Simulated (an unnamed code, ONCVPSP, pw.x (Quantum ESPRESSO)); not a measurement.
# From atom to crystal: ONCV potential for tungsten

* Element: W (Z = 74)
* Generator: ONCVPSP 4.0.1.1 (patched build)
* Type: optimised norm-conserving Vanderbilt (ONCV)
* Functional: PBE
* Relativity: scalar-relativistic
* Frozen core: [Kr] 4d10 4f14
* Valence charge: 14
* Reference configuration: 5s2 5p6 5d4 6s2
* Partial waves: 5s+6s: rc 1.60 bohr, ncon 4, nbas 8, qcut 8.7 1/bohr, 2 projectors; 5p: rc 2.00 bohr, ncon 4, nbas 7, qcut 6.1 1/bohr, 2 projectors, debl 1.3 Ha; 5d: rc 1.80 bohr, ncon 4, nbas 8, qcut 5.1 1/bohr, 2 projectors, debl 2.4 Ha
* Local potential: polynomial inside 1.35 bohr (lpopt 2, dvloc0 0 Ha)
* Core correction: none

In the p channel the program set the typed energies aside and used -1.588, 0.250 Ha.

Atomic tests: cutoffs needed: 25 Ha and 45 Ha (the cutoffs (Ha) at which the residual kinetic energy of the hardest occupied pseudo-wave falls to 1 and 0.1 mHa per electron); ghost test: no bound ghost flagged; no localised positive-energy state flagged; largest excitation error: -225 meV (all-electron minus pseudo) for 5s1 5p6 5d4 6s2, out of 4 test configurations.

Crystal test: bcc W in pw.x 7.5, no spin, 14³ k-points, Fermi–Dirac smearing 0.01 Ry, cutoffs 105/420 Ry. The reference is all-electron LAPW (unnamed code) with the same functional, mesh and smearing; V0 and B0 come from Birch–Murnaghan fits to the pressures at five volumes. Errors are pseudo minus all-electron; Δ is the rms difference of the E(V) curves that follow from these fits, minima aligned, over ±6 % about the mean V0. Mesh and smearing are coarse, so the numbers serve the comparison and aren't converged zero-temperature values; the lattice is a test structure that the element need not adopt.

| V (Å³/atom) | P all-electron (GPa) | P pseudo (GPa) |
| --- | --- | --- |
| 15.323 | 17.51 | 14.34 |
| 15.727 | 8.35 | 5.50 |
| 16.130 | 0.30 | -2.29 |
| 16.533 | -6.79 | -9.13 |
| 16.936 | -13.02 | -15.15 |

All-electron: a0 = 3.184 Å (V0 = 16.15 Å³/atom), B0 = 300.6 GPa.

Pseudopotential: mean pressure error (GPa): -2.62; a0 (Å): 3.175; a0 error (%): -0.29; B0 error (%): +0.1; Δ (meV/atom): 9.3.

Problem. At the middle volume, how do free energy and pressure move when the wave cutoff is lowered (ecutrho kept at four times it)?

Solution.

```json
{"cutoff (Ry)": "47", "shift of F (meV/atom)": "+165.4", "shift of P (GPa)": "-10.41"}
{"cutoff (Ry)": "63", "shift of F (meV/atom)": "+12.0", "shift of P (GPa)": "-0.27"}
{"cutoff (Ry)": "84", "shift of F (meV/atom)": "+1.6", "shift of P (GPa)": "-0.09"}
```

Input at the middle volume:

```
&control
  calculation='scf', prefix='x', pseudo_dir='./', outdir='./tmp', tstress=.true., disk_io='none'
/
&system
  ibrav=0, nat=1, ntyp=1, ecutwfc=105, ecutrho=420, nbnd=15,
  occupations='smearing', smearing='fd', degauss=0.01
/
&electrons
  conv_thr=1e-09, mixing_beta=0.4, electron_maxstep=70
/
ATOMIC_SPECIES
W 1.0 W.UPF
CELL_PARAMETERS angstrom
  -1.59168867 1.59168867 1.59168867
  1.59168867 -1.59168867 1.59168867
  1.59168867 1.59168867 -1.59168867
ATOMIC_POSITIONS crystal
W 0.0000 0.0000 0.0000
K_POINTS automatic
14 14 14 0 0 0
```

```bash
pw.x < W.scf.in > W.scf.out
```

Lines of the output:

```
Message from routine setup:
     using ibrav=0 with symmetry is DISCOURAGED, use correct ibrav instead
     lattice parameter (alat)  =       5.2098  a.u.
     unit-cell volume          =     108.8506 (a.u.)^3
     number of electrons       =        14.00
     number of Kohn-Sham states=           15
     kinetic-energy cutoff     =     105.0000  Ry
     charge density cutoff     =     420.0000  Ry
     scf convergence threshold =      1.0E-09
     Exchange-correlation= PBE
     number of k points=   104  Fermi-Dirac smearing, width (Ry)=  0.0100
     iteration #  1     ecut=   105.00 Ry     beta= 0.40
     total energy              =    -137.17042545 Ry
     estimated scf accuracy    <       0.03977132 Ry
     iteration #  2     ecut=   105.00 Ry     beta= 0.40
     total energy              =    -137.17097386 Ry
     estimated scf accuracy    <       0.00644498 Ry
     iteration #  3     ecut=   105.00 Ry     beta= 0.40
     total energy              =    -137.17174787 Ry
     estimated scf accuracy    <       0.00041640 Ry
     iteration #  4     ecut=   105.00 Ry     beta= 0.40
     total energy              =    -137.17176497 Ry
     estimated scf accuracy    <       0.00000704 Ry
     iteration #  5     ecut=   105.00 Ry     beta= 0.40
     total energy              =    -137.17176636 Ry
     estimated scf accuracy    <       0.00000023 Ry
     iteration #  6     ecut=   105.00 Ry     beta= 0.40
     total energy              =    -137.17176639 Ry
     estimated scf accuracy    <          5.0E-09 Ry
     iteration #  7     ecut=   105.00 Ry     beta= 0.40
     total energy              =    -137.17176639 Ry
     estimated scf accuracy    <          3.5E-09 Ry
     iteration #  8     ecut=   105.00 Ry     beta= 0.40
     the Fermi energy is    22.0166 ev
!    total energy              =    -137.17176639 Ry
     estimated scf accuracy    <          2.3E-11 Ry
     smearing contrib. (-TS)   =      -0.00244072 Ry
     The total energy is F=E-TS. E is the sum of the following terms:
     one-electron contribution =     -19.88537133 Ry
     hartree contribution      =      16.64041867 Ry
     xc contribution           =     -15.35323194 Ry
     ewald contribution        =    -118.57114108 Ry
     convergence has been achieved in   8 iterations
          total   stress  (Ry/bohr**3)                   (kbar)     P=      -22.85
     Message from routine punch:
     Nothing written, as per user request (disk_io='none')
```

The run at the middle volume (104 k-points, 8 iterations) took about 42 s on one core of a shared host (Neoverse-V1, 32 threads, 247 GiB, load 20).
